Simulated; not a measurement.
Space group Fm-3m (No. 225). a = 5.712 Å, b = 5.712 Å, c = 5.712 Å, α = 90.00°, β = 90.00°, γ = 90.00°
| atom | site | symmetry | x | y | z |
| --- | --- | --- | --- | --- | --- |
| Ca | 4a | m-3m | 0.0000 | 0.0000 | 0.0000 |
| S | 4b | m-3m | 0.5000 | 0.0000 | 0.0000 |

Equation of state of this CaS structure (not necessarily the ground state), with shape and atoms relaxed at each volume where symmetry leaves them free. Computed with an electronic-structure code, DFT PBE, scalar-relativistic, plane waves, PAW.

Cutoff 420 eV; k points 8×8×8 on the computed 2-atom cell (Γ-centred); Gaussian smearing, width 0.02 eV; no spin polarisation.

```tsv
V (Å³/atom)	E − E(largest V) (meV/atom)	P (GPa)	gap on mesh (eV)
20.498	38.93	9.47	2.04
21.197	4.21	6.53	2.14
21.895	-18.61	4.00	2.23
22.594	-31.25	1.85	2.31
23.293	-35.18	0.00	2.38
23.992	-31.63	-1.58	2.44
24.691	-21.68	-2.94	2.50
25.622	0.00	-4.46	2.56
```

Problem. Fit a third-order Birch–Murnaghan equation, E = E0 + (9V0B0/16)·[(x − 1)³B0' + (x − 1)²(6 − 4x)] with x = (V0/V)^(2/3), to E(V).

Solution. V0 = 23.29 Å³/atom, B0 = 57 GPa, B0' = 4.1.

The cell was reached from a generator's guess, though it ends in a space group that the part of the Crystallography Open Database at hand lists for this formula.

Run times: of two of the runs behind this (PBE cell relaxation; inputs of 2 atoms), the shorter took 3.8 s of wall time and the longer 13 s, on one thread of Arm Neoverse V2. Launch command: `dft run input.yaml --threads 1 --pin off --max-ram 2560MiB --backend cpu --events-out ev --progress --plain --runs-dir out`. The hosts were shared, so the times are rough. The program was a development build.
